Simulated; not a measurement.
Level of theory: DFT PBE, scalar-relativistic, plane waves, PAW. Cutoff 420 eV, Γ-centred meshes of about 0.25 Å⁻¹ or finer for metals and 0.3 Å⁻¹ for insulators (2π included), Gaussian smearing. These runs have no spin polarisation.

A search over trial structures of MoCl gave this relaxed cell.

```
Mo Cl
1.0
     2.74155   -1.58302    0.00000
     2.74155    1.58302    0.00000
    -0.17840    0.00000    9.60062
Mo Cl
2 2
Direct
  0.33645 0.33645 0.59755
  0.66355 0.66355 0.40245
  0.67575 0.67575 0.78098
  0.32425 0.32425 0.21902
```

Question: Is it a true minimum?

Answer: As far as tested, yes. The phonons at Γ show no imaginary mode. (Phonon run: 16×16×4 k mesh, Gaussian smearing of 0.10 eV.) After random moves of the atoms it relaxes back. Other q points weren't tested. The optical modes at Γ run from 101 to 300 cm⁻¹. Mo is surrounded by 3 Cl at 2.54 Å and 3 Mo at 2.62 Å; Cl is surrounded by 3 Mo at 2.54 Å.

No dispersion correction is applied, so the spacing and binding between layers, chains or molecules are poorly described. Phonons of metals hang on the k mesh and the smearing.

Wall times, where recorded: PBE cell relaxation (4 atoms), 49 s on 4 threads; PBE phonon run, 2.3 min on 3 threads. They ran on Arm Neoverse V2. This isn't a like-for-like benchmark. The hosts were shared, and the program was a development build.
